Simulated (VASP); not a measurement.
# KF: convergence, equation of state

KF, Fm-3m (no. 225), 2 atoms in the cell. TPSS; PAW potentials K_sv, F (PBE set). VASP 6.6.1.

Wanted: equilibrium volume within 0.2 %; bulk modulus within 1 %.

What the run is for: equation of state.

The series start from Plane-wave cutoff (eV): 520; k-point mesh: 7 × 7 × 7; Volumes: 5 from 0.92 to 1.08; Precision mode (PREC): Accurate; Aspherical gradient terms in the spheres (LASPH): yes; Electronic threshold (eV): 1e-6. Each series keeps the choices made before it, and each single choice may use up half of a tolerance. Times cover all steps of a run.

## Plane-wave cutoff (eV)

| Plane-wave cutoff (eV) | Equilibrium volume (Å³/atom) | Bulk modulus (GPa) |
|---|---|---|
| 320 | no result | no result |
| 400 | 20.15 | 24.16 |
| 460 | 20.23 | 22.26 |
| 520 | 20.17 | 26.55 |
| 600 | 20.18 | 26.51 |
| 700 | 20.18 | 26.69 |
| 840 | 20.17 | 26.69 |
| 1000 (reference) | 20.17 | 26.76 |

Chosen: 700, the loosest value from which every tighter one stays within half of the tolerance.

## k-point mesh

| k-point mesh | Equilibrium volume (Å³/atom) | Bulk modulus (GPa) |
|---|---|---|
| 3 × 3 × 3 | 20.17 | 27.41 |
| 4 × 4 × 4 | 20.18 | 26.4 |
| 5 × 5 × 5 | 20.18 | 26.49 |
| 6 × 6 × 6 | 20.18 | 26.82 |
| 7 × 7 × 7 | 20.18 | 26.69 |
| 9 × 9 × 9 | 20.18 | 26.59 |
| 11 × 11 × 11 (reference) | 20.18 | 26.72 |

Chosen: 6 × 6 × 6.

## Volumes

| Volumes | Equilibrium volume (Å³/atom) | Bulk modulus (GPa) |
|---|---|---|
| 5 from 0.88 to 1.12 | 20.18 | 26.71 |
| 5 from 0.92 to 1.08 | 20.18 | 26.82 |
| 7 from 0.91 to 1.09 (reference) | 20.18 | 26.76 |

Chosen: 5 from 0.88 to 1.12.

## Precision mode (PREC)

| Precision mode (PREC) | Equilibrium volume (Å³/atom) | Bulk modulus (GPa) |
|---|---|---|
| SingleN | 20.24 | 25.26 |
| Normal | 20.18 | 26.67 |
| Accurate (reference) | 20.18 | 26.71 |

Chosen: Normal.

## Aspherical gradient terms in the spheres (LASPH)

| Aspherical gradient terms in the spheres (LASPH) | Equilibrium volume (Å³/atom) | Bulk modulus (GPa) | Time (s) |
|---|---|---|---|
| yes | 20.18 | 26.67 | 111 |
| no | 20.18 | 26.67 | 83 |

Chosen: yes; no other choice that stays within half of the tolerance saves 30 % of the time.

## Electronic threshold (eV)

| Electronic threshold (eV) | Equilibrium volume (Å³/atom) | Bulk modulus (GPa) |
|---|---|---|
| 0.001 | 20.41 | 19.26 |
| 0.0001 | 20.18 | 26.67 |
| 1e-5 | 20.18 | 26.67 |
| 1e-6 | 20.18 | 26.67 |
| 1e-7 (reference) | 20.18 | 26.67 |

Chosen: 0.0001.

## All choices together

| Input | Equilibrium volume (Å³/atom) | Bulk modulus (GPa) |
|---|---|---|
| the program's defaults (naive) | 20.24 | 14.68 |
| chosen settings | 20.18 | 26.67 |
| reference settings throughout | 20.17 | 26.73 |

The tolerance is met.

## The input

INCAR:
```
ALGO     = Normal         # electronic algorithm
EDIFF    = 1E-4           # SCF threshold, eV
EFERMI   = MIDGAP       
ENCUT    = 700            # plane-wave cutoff, eV
GGA_COMPAT= F            
ISIF     = 2              # what is computed and relaxed
ISMEAR   = 0              # smearing method
LASPH    = T              # aspherical terms in the spheres
LCHARG   = F              # write CHGCAR
LMIXTAU  = T            
LREAL    = F              # projectors in reciprocal space
LWAVE    = F              # write WAVECAR
METAGGA  = TPSS           # meta-GGA
NELM     = 120            # most SCF steps
NSW      = 0              # ionic steps
PREC     = Normal         # precision mode
SIGMA    = 0.03           # smearing width, eV
```

KPOINTS:
```
Automatic mesh
0
Gamma
  6 6 6
  0 0 0
```

POSCAR.step1:
```
KF
1.0
    0.0000000000      2.5603910290      2.5603910290
    2.5603910290      0.0000000000      2.5603910290
    2.5603910290      2.5603910290      0.0000000000
K F
1 1
Direct
    0.0000000000      0.0000000000      0.0000000000
    0.5000000000      0.5000000000      0.5000000000
```

POSCAR.step2:
```
KF
1.0
    0.0000000000      2.6173071446      2.6173071446
    2.6173071446      0.0000000000      2.6173071446
    2.6173071446      2.6173071446      0.0000000000
K F
1 1
Direct
    0.0000000000      0.0000000000      0.0000000000
    0.5000000000      0.5000000000      0.5000000000
```

POSCAR.step3:
```
KF
1.0
    0.0000000000      2.6718500000      2.6718500000
    2.6718500000      0.0000000000      2.6718500000
    2.6718500000      2.6718500000      0.0000000000
K F
1 1
Direct
    0.0000000000      0.0000000000      0.0000000000
    0.5000000000      0.5000000000      0.5000000000
```

POSCAR.step4:
```
KF
1.0
    0.0000000000      2.7242525196      2.7242525196
    2.7242525196      0.0000000000      2.7242525196
    2.7242525196      2.7242525196      0.0000000000
K F
1 1
Direct
    0.0000000000      0.0000000000      0.0000000000
    0.5000000000      0.5000000000      0.5000000000
```

POSCAR.step5:
```
KF
1.0
    0.0000000000      2.7747130732      2.7747130732
    2.7747130732      0.0000000000      2.7747130732
    2.7747130732      2.7747130732      0.0000000000
K F
1 1
Direct
    0.0000000000      0.0000000000      0.0000000000
    0.5000000000      0.5000000000      0.5000000000
```

Commands (each step's output is kept before the next begins):
```
cat potpaw_PBE.64/K_sv/POTCAR potpaw_PBE.64/F/POTCAR > POTCAR
cp POSCAR.step1 POSCAR
mpirun -np 1 vasp_std > vasp.out
cp POSCAR.step2 POSCAR
mpirun -np 1 vasp_std > vasp.out
cp POSCAR.step3 POSCAR
mpirun -np 1 vasp_std > vasp.out
cp POSCAR.step4 POSCAR
mpirun -np 1 vasp_std > vasp.out
cp POSCAR.step5 POSCAR
mpirun -np 1 vasp_std > vasp.out
```

The chosen input took VASP 6.6.1 93 s on 1 core (Intel Xeon 6975P-C (Granite Rapids)), a shared host.

## An input that fails: cutoff far too low, on coarse grids (PREC = Low)

It runs to its end, but against the unchanged starting input it is off by 1.5 % in the equilibrium volume, 321 % in the bulk modulus.

Changes against the starting input:
```
(all steps)
- PREC = Accurate
- NELM = 120
- ENCUT = 520
+ PREC = Low
+ NELM = 91
+ ENCUT = 240
```
